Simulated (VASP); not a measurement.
# SnGe in VASP: one cell, several levels of theory, part 2 of 2

The system is SnGe, a lower-symmetry cell derived from the zincblende prototype, a generated structure that needn't be the ground state.

VASP 6.6.1, plane waves, PAW. The steps go on from the part before.

### Step 3. Single point with r2SCAN

Input file INCAR:

```
ENCUT = 520.000000
SIGMA = 0.020000
EDIFF = 1.00e-07
ALGO = Normal
METAGGA = R2SCAN
PREC = Accurate
IBRION = -1
ISIF = 2
ISMEAR = -1
NBANDS = 21
NELM = 120
NSW = 0
LASPH = .TRUE.
LCHARG = .TRUE.
LELF = .TRUE.
LWAVE = .FALSE.
LREAL = .FALSE.
```

Input file KPOINTS:

```
KPOINTS created by Atomic Simulation Environment
0
Gamma
8 8 8
0 0 0
```

Input file KPOINTS_OPT:

```
special points
6
Reciprocal
0.0000000000 0.0000000000 0.0000000000 1
-0.5000000000 -0.5000000000 0.0000000000 1
-0.3750000000 -0.3750000000 0.2500000000 1
-0.3750000000 0.0000000000 0.3750000000 1
0.0000000000 0.0000000000 0.5000000000 1
-0.5000000000 -0.2500000000 0.2500000000 1
```

Input file POSCAR:

```
Sn Ge
 1.0000000000000000
     0.0000000000000000    3.0655891990000002    3.0655891990000002
     3.1351780738000001    0.0000000000000000    3.0655891990000002
     3.1351780738000001    3.0655891990000002    0.0000000000000000
 Sn  Ge
   1   1
Cartesian
  0.0000000000000000  0.0000000000000000  0.0000000000000000
  1.5675890369000001  1.5327945994999999  1.5327945994999999
```

Run with:

```console
$ mpirun -np 1 vasp_std
```

Printed to the terminal (iteration lines stand in OSZICAR):

```text
POSCAR found type information on POSCAR SnGe
 POSCAR found :  2 types and       2 ions
 -----------------------------------------------------------------------------
|                                                                             |
|                                                                             |
|     You enforced a specific xc type in the INCAR file but a different       |
|     I HOPE YOU KNOW WHAT YOU ARE DOING!                                     |
|                                                                             |
 -----------------------------------------------------------------------------

 LDA part: xc-table for (None), standard interpolation
 POSCAR, INCAR and KPOINTS ok, starting setup
 FFT: planning ... GRIDC
 FFT: planning ... GRID_SOFT
 FFT: planning ... GRID
 WAVECAR not read
 entering main loop
 Start KPOINTS_OPT (optional k-point list driver)
k-point batch [1-6\6]
```

OSZICAR:

```text
N       E                     dE             d eps       ncg     rms          rms(c)
DAV:   1     0.188068049001E+03    0.18807E+03   -0.14947E+04  2750   0.284E+03
DAV:   2    -0.784098320824E+01   -0.19591E+03   -0.19094E+03  2493   0.619E+02
DAV:   3    -0.406423312587E+02   -0.32801E+02   -0.32604E+02  2883   0.162E+02
DAV:   4    -0.420073625960E+02   -0.13650E+01   -0.13645E+01  2813   0.369E+01
DAV:   5    -0.420469630840E+02   -0.39600E-01   -0.39599E-01  3509   0.640E+00    0.411E+00
DAV:   6    -0.385523180467E+02    0.34946E+01   -0.76702E-01  2698   0.135E+01    0.218E+00
DAV:   7    -0.385400195172E+02    0.12299E-01   -0.10003E-01  2808   0.296E+00    0.751E-01
DAV:   8    -0.385417553907E+02   -0.17359E-02   -0.11352E-02  3218   0.124E+00    0.179E-01
DAV:   9    -0.385422147299E+02   -0.45934E-03   -0.21937E-03  3380   0.776E-01    0.610E-02
DAV:  10    -0.385423367038E+02   -0.12197E-03   -0.26336E-04  2653   0.210E-01    0.145E-02
DAV:  11    -0.385423436243E+02   -0.69205E-05   -0.17724E-05  3133   0.458E-02    0.642E-03
DAV:  12    -0.385423440316E+02   -0.40735E-06   -0.57805E-06  3320   0.294E-02    0.350E-03
DAV:  13    -0.385423430294E+02    0.10022E-05   -0.16381E-06  3263   0.206E-02    0.415E-04
DAV:  14    -0.385423430118E+02    0.17595E-07   -0.43637E-08  1689   0.269E-03
   1 F= -.38542343E+02 E0= -.38542270E+02  d E =-.145593E-03
       N       E                     dE             ncg
DAV:   1     0.228600497514E+04   -0.55669E+04      277
DAV:   2     0.109302862181E+04   -0.11930E+04      252
DAV:   3     0.894191245248E+03   -0.19884E+03      292
DAV:   4     0.886462585262E+03   -0.77287E+01      307
DAV:   5     0.886215516252E+03   -0.24707E+00      358
DAV:   6     0.886210381363E+03   -0.51349E-02      305
DAV:   7     0.886210020179E+03   -0.36118E-03      385
DAV:   8     0.886210017780E+03   -0.23989E-05      313
DAV:   9     0.886210017725E+03   -0.54202E-07      224
```

From OUTCAR:

```text
k-points           NKPTS =     59   k-points in BZ     NKDIM =     59   number of bands    NBANDS=     21

   NELECT =      28.0000    total number of electrons

   dimension x,y,z NGX =    32 NGY =   36 NGZ =   36
   dimension x,y,z NGXF=    64 NGYF=   72 NGZF=   72

  energy-cutoff  :      520.00
  volume of cell :       58.93
      direct lattice vectors                 reciprocal lattice vectors
     0.000000000  3.065589199  3.065589199    -0.159480574  0.163100783  0.163100783
     3.135178074  0.000000000  3.065589199     0.159480574 -0.163100783  0.163100783
     3.135178074  3.065589199  0.000000000     0.159480574  0.163100783 -0.163100783

 k-points in reciprocal lattice and weights: KPOINTS created by Atomic Simulation Env
   0.00000000  0.00000000  0.00000000       0.002
   0.12500000  0.00000000  0.00000000       0.016
   0.25000000  0.00000000  0.00000000       0.016
   0.37500000  0.00000000  0.00000000       0.016
   0.50000000  0.00000000  0.00000000       0.008
   0.12500000  0.12500000  0.00000000       0.008
   0.25000000  0.12500000  0.00000000       0.031
   0.37500000  0.12500000  0.00000000       0.031
[... 51 more k-points ...]

 E-fermi :   4.9205

 k-point     1 :       0.0000    0.0000    0.0000
  band No.  band energies     occupation
      1     -20.3524      2.00000
      2     -20.3524      2.00000
      3     -20.3520      2.00000
      4     -20.3327      2.00000
      5     -20.3324      2.00000
      6     -17.3211      2.00000
      7     -17.3156      2.00000
      8     -17.3156      2.00000
      9     -17.2716      2.00000
     10     -17.2664      2.00000
     11      -6.9357      2.00000
     12       4.2695      2.00000
     13       4.7615      1.99930
     14       4.9246      0.89869
     15       4.9247      0.89615
     16       7.3738      0.00000
     17       7.3738      0.00000
     18       7.4788      0.00000
     19      11.0861      0.00000
     20      13.6356      0.00000
     21      14.0445      0.00000

 k-point     2 :       0.1250    0.0000    0.0000
  band No.  band energies     occupation
      1     -20.3526      2.00000
      2     -20.3524      2.00000
      3     -20.3520      2.00000
      4     -20.3324      2.00000
      5     -20.3320      2.00000
      6     -17.3202      2.00000
      7     -17.3153      2.00000
      8     -17.3136      2.00000
      9     -17.2719      2.00000
     10     -17.2666      2.00000
     11      -6.7678      2.00000
     12       2.5084      2.00000
     13       4.5198      2.00000
     14       4.6384      2.00000
     15       5.5941      0.00000
     16       7.7680      0.00000
     17       7.8018      0.00000
     18       8.1229      0.00000
     19      11.8896      0.00000
     20      12.8612      0.00000
     21      13.1400      0.00000

 k-point     3 :       0.2500    0.0000    0.0000
  band No.  band energies     occupation
      1     -20.3529      2.00000
      2     -20.3525      2.00000
      3     -20.3519      2.00000
      4     -20.3316      2.00000
      5     -20.3310      2.00000
      6     -17.3207      2.00000
      7     -17.3123      2.00000
      8     -17.3093      2.00000
      9     -17.2723      2.00000
     10     -17.2667      2.00000
     11      -6.2841      2.00000
     12       0.4507      2.00000
     13       4.0122      2.00000
     14       4.1564      2.00000
     15       5.3877      0.00000
     16       8.3691      0.00000
     17       8.3816      0.00000
     18       9.8726      0.00000
     19      12.3752      0.00000
     20      12.7585      0.00000
     21      12.8183      0.00000

 k-point     4 :       0.3750    0.0000    0.0000
  band No.  band energies     occupation
      1     -20.3532      2.00000
      2     -20.3526      2.00000
      3     -20.3517      2.00000
      4     -20.3309      2.00000
      5     -20.3302      2.00000
      6     -17.3225      2.00000
      7     -17.3087      2.00000
      8     -17.3056      2.00000
      9     -17.2720      2.00000
     10     -17.2663      2.00000
     11      -5.5908      2.00000
     12      -1.2539      2.00000
     13       3.6399      2.00000
     14       3.8085      2.00000
     15       5.1006      0.00025
     16       8.5307      0.00000
     17       8.6118      0.00000
     18      11.4209      0.00000
     19      12.5043      0.00000
     20      13.6928      0.00000
     21      13.7870      0.00000

 k-point     5 :       0.5000    0.0000    0.0000
  band No.  band energies     occupation
      1     -20.3532      2.00000
      2     -20.3526      2.00000
      3     -20.3516      2.00000
      4     -20.3307      2.00000
      5     -20.3299      2.00000
      6     -17.3233      2.00000
      7     -17.3073      2.00000
      8     -17.3042      2.00000
      9     -17.2717      2.00000
     10     -17.2660      2.00000
     11      -5.1514      2.00000
     12      -2.0391      2.00000
     13       3.5083      2.00000
     14       3.6864      2.00000
     15       4.9934      0.05098
     16       8.5180      0.00000
     17       8.6190      0.00000
     18      11.4659      0.00000
     19      14.0790      0.00000
     20      14.9779      0.00000
     21      15.1089      0.00000

 k-point     6 :       0.1250    0.1250    0.0000
  band No.  band energies     occupation
      1     -20.3525      2.00000
      2     -20.3524      2.00000
      3     -20.3520      2.00000
      4     -20.3324      2.00000
      5     -20.3316      2.00000
      6     -17.3193      2.00000
      7     -17.3169      2.00000
      8     -17.3119      2.00000
      9     -17.2725      2.00000
     10     -17.2664      2.00000
     11      -6.7084      2.00000
     12       2.4421      2.00000
     13       4.0358      2.00000
     14       4.1446      2.00000
     15       6.6070      0.00000
     16       6.8108      0.00000
     17       8.3544      0.00000
     18       8.5537      0.00000
     19      11.9672      0.00000
     20      12.2450      0.00000
     21      13.9310      0.00000

 k-point     7 :       0.2500    0.1250    0.0000
  band No.  band energies     occupation
      1     -20.3531      2.00000
      2     -20.3523      2.00000
      3     -20.3518      2.00000
      4     -20.3319      2.00000
      5     -20.3307      2.00000
      6     -17.3224      2.00000
      7     -17.3120      2.00000
      8     -17.3078      2.00000
      9     -17.2735      2.00000
     10     -17.2663      2.00000
     11      -6.3231      2.00000
     12       0.8868      2.00000
     13       3.5066      2.00000
     14       3.6093      2.00000
     15       6.6313      0.00000
     16       7.2254      0.00000
     17       9.1595      0.00000
     18       9.4888      0.00000
     19      11.7804      0.00000
     20      13.3031      0.00000
     21      13.7716      0.00000

 k-point     8 :       0.3750    0.1250    0.0000
  band No.  band energies     occupation
      1     -20.3538      2.00000
      2     -20.3525      2.00000
      3     -20.3511      2.00000
      4     -20.3312      2.00000
      5     -20.3298      2.00000
      6     -17.3242      2.00000
      7     -17.3074      2.00000
      8     -17.3042      2.00000
      9     -17.2737      2.00000
     10     -17.2662      2.00000
     11      -5.6755      2.00000
     12      -0.8177      2.00000
     13       2.9436      2.00000
     14       3.2830      2.00000
     15       6.3141      0.00000
     16       8.0334      0.00000
     17       9.3766      0.00000
     18      10.1453      0.00000
     19      12.8845      0.00000
     20      13.6477      0.00000
     21      14.4798      0.00000

 k-point     9 :       0.5000    0.1250    0.0000
  band No.  band energies     occupation
      1     -20.3542      2.00000
      2     -20.3527      2.00000
      3     -20.3506      2.00000
      4     -20.3307      2.00000
      5     -20.3295      2.00000
      6     -17.3249      2.00000
      7     -17.3052      2.00000
      8     -17.3026      2.00000
      9     -17.2729      2.00000
     10     -17.2662      2.00000
     11      -5.0591      2.00000
     12      -1.9545      2.00000
     13       2.5503      2.00000
     14       3.2581      2.00000
     15       6.1024      0.00000
     16       8.3652      0.00000
     17       9.1690      0.00000
     18      11.4040      0.00000
     19      13.1446      0.00000
     20      14.6814      0.00000
     21      15.1684      0.00000

[... the tables of k-points 10 to 59 left out ...]

  Total       -0.7329164     -0.3023776     -0.3023776      0.0000000      0.0000000      0.0000000
  in kB      -19.9271379     -8.2212911     -8.2212911      0.0000000      0.0000000      0.0000000
  external PRESSURE =     -12.1232400 kB  Pullay stress =       0.0000000 kB

 POSITION                                       TOTAL-FORCE (eV/Angst)
 -----------------------------------------------------------------------------------
      0.00000      0.00000      0.00000        -0.000000     -0.000000     -0.000000
      1.56759      1.53279      1.53279         0.000000      0.000000      0.000000
 -----------------------------------------------------------------------------------
    total drift:                               -0.000112     -0.000020     -0.000020

  FREE ENERGIE OF THE ION-ELECTRON SYSTEM (eV)
  ---------------------------------------------------
  free  energy   TOTEN  =       -38.5423430118 eV

  energy  without entropy=      -38.5421974184  energy(sigma->0) =      -38.54227022
```

Run time: 2 min. Hardware: 1 MPI rank of Intel Xeon 6975P-C, shared host; peak memory 0.27 GiB.

The levels at the points of KPOINTS_OPT are read from vasprun.xml.

Near the gap, in eV above the top of the last filled band v; c is the band after it:

```csv
point,v−1,v,c,c+1
Γ,-0.16,0.00,0.00,2.45
X,-2.84,-2.83,0.72,1.11
U,-3.80,-2.45,1.22,3.71
K,-3.80,-2.45,1.22,3.71
L,-1.42,-1.24,0.07,3.59
W,-3.46,-3.41,3.69,3.73
```

With r2SCAN the filled and empty bands touch: the gap is zero within 0.02 eV. The pressure is -1.21 GPa; the forces vanish within 0.01 eV/Å.

Axes a, b and c in the maps are those of this run's conventional cell (a, b, c = 4.335, 4.335, 6.270 Å).

Density in a lattice plane of the grid's cell (edges 4.34 and 6.27 Å, at 0.000 of the third edge), which holds Sn and Ge.

Ten even steps from ' ' (0.01 e/Å³) to '@' (17.50 e/Å³):
```
++--..                      ..--
....                          ..
                                
                                
                                
                                
                                
                                
                                
                                
                                
                                
              ..::..            
            ..++##++..          
            --##@@##--          
            ..++##++..          
              ..::..            
....                          ..
++--..                      ..--
##++::                      ::++
```
Columns run along the first of these edges and rows up along the second, over one cell in 16 and 20 even steps from the bottom left corner. Atoms in the plane (fractional): Sn at (0.00, 0.00), Ge at (0.50, 0.25).

ELF in the same plane.

Values, 12 rows by 8 columns:
```
0.15 0.34 0.34 0.23 0.09 0.23 0.34 0.34
0.38 0.35 0.29 0.08 0.02 0.08 0.29 0.35
0.32 0.25 0.10 0.02 0.01 0.02 0.10 0.25
0.08 0.06 0.03 0.02 0.02 0.02 0.03 0.06
0.02 0.02 0.02 0.06 0.09 0.06 0.02 0.02
0.01 0.02 0.10 0.27 0.37 0.27 0.10 0.02
0.02 0.07 0.31 0.47 0.49 0.47 0.31 0.07
0.08 0.22 0.44 0.42 0.27 0.42 0.44 0.22
0.32 0.49 0.55 0.29 0.35 0.29 0.55 0.49
0.38 0.46 0.71 0.52 0.27 0.52 0.71 0.46
0.15 0.38 0.56 0.64 0.49 0.64 0.56 0.38
0.41 0.17 0.41 0.49 0.37 0.49 0.41 0.17
```
Columns run along the first of these edges and rows up along the second, over one cell in 8 and 12 even steps from the bottom left corner. Atoms in the plane (fractional): Sn at (0.00, 0.00), Ge at (0.50, 0.25).

Both are smooth fields of the valence electrons: close to the nuclei they are not physical.

Outside the cores ELF peaks at 0.74 on the Ge–Sn line, 1.3 Å from Ge.

### Step 4. Results

The summary covers parts 1 to 2.

| level | gap (eV) | pressure (GPa) |
| --- | --- | --- |
| PBE | -0.16 | 0.83 |
| r2SCAN | 0.00 | -1.21 |

A negative gap is an overlap of bands.

No gap over 0.02 eV opens at any of these levels. Spin-orbit coupling is left out, though the cell holds Sn (Z = 50); in an element this heavy it can shift bands and gaps by tenths of an eV. At this one volume the pressure spans -1.2 GPa (r2SCAN) to 0.8 GPa (PBE): PBE wants the largest cell and r2SCAN the smallest.
